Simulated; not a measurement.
PdTe2 as a 1T monolayer, relaxed with r2SCAN: 5 runs, each a calculation of independent-particle optics. In-plane lattice: a = 3.988 Å, b = 3.988 Å, γ = 120.0°; thickness between the outer nuclei 2.78 Å. Around Pd lie 6 Te at 2.69 Å; around Te lie 3 Pd at 2.69 Å. No spin polarisation. The prototype was imposed, so other structures may be more stable.

```
Pd Te
1.0
     3.98759    0.00000    0.00000
    -1.99379    3.45335    0.00000
     0.00000    0.00000   30.61846
Pd Te
1 2
Cartesian
  0.0000 0.0000 9.0000
  0.0000 2.3022 10.3909
  1.9938 1.1511 7.6091
```
Periodic in the plane only; c spans the vacuum.

On meshes this coarse, single peaks can be features of the mesh. No local fields, no excitons; the zone sum runs over the cells of the mesh, and ε∞ includes the bands left out of the spectrum. Up to four peaks are listed, those above 15 % of the tallest and inside the complete range; the four can differ from row to row. Rows marked drawn have settings drawn at random (some not listed).

| functional | k mesh | broadening (eV) | scissors (eV) | range (eV) | settings | direct gap on the mesh before scissors (eV) | ε∞ xx | ε∞ yy | ε∞ zz | complete up to (eV) | tallest peaks of mean ε₂ (eV) |
| --- | --- | --- | --- | --- | --- | --- | --- | --- | --- | --- | --- |
| r2SCAN | 6×6×1 | 0.1 | 0.00 | 0–12 | chosen | 0.95 | 8.23 | 8.23 | 2.95 | 12.0 | 1.15 1.75 2.45 2.65 |
| PBE | 6×6×1 | 0.1 | 0.31 (to HSE06) | 0–12 | chosen | 0.84 | 8.03 | 8.03 | 2.92 | 12.0 | 1.35 1.95 2.60 3.40 |
| PBEsol | 6×6×1 | 0.4 | 0.30 | 0–6 | drawn | 0.82 | 9.20 | 9.20 | 3.07 | 6.0 | 1.40 |
| LDA | 6×6×1 | 0.25 | 0.30 | 2–10 | drawn | 0.82 | 8.66 | 8.66 | 2.96 | 10.0 | 3.25 4.45 5.75 |

Q: Estimate from these rows what the further settings give.
```tsv
functional	k mesh	broadening (eV)	scissors (eV)	range (eV)	settings
PBE	6×6×1	0.1	0.00	0–12	chosen
```

A:
```tsv
functional	k mesh	broadening (eV)	scissors (eV)	range (eV)	settings	direct gap on the mesh before scissors (eV)	ε∞ xx	ε∞ yy	ε∞ zz	complete up to (eV)	tallest peaks of mean ε₂ (eV)
PBE	6×6×1	0.1	0.00	0–12	chosen	0.84	9.95	9.95	3.13	12.0	1.00 1.65 2.25 3.05
```

A sheet's ε refers to the whole height of the cell: ε − 1 falls as one over that height, zz lacks the depolarisation, and means are over the plane.

The fundamental gap is indirect (0.44 eV with PBE on 6×6×1); the table holds the direct one.

Spin-orbit coupling is left out, which matters wherever the heavy atoms make up the band edges.

Run times: 5 timed runs behind this (inputs of 3 atoms) needed 22 to 54 s of wall time each (median 27 s), on 4 threads of Arm Neoverse V1. Launch command: `dft run input.yaml --threads 4 --pin off --max-ram 5529MiB --backend cpu --events-out ev --progress --plain --runs-dir out`. The hosts were shared, and the program was a development build.
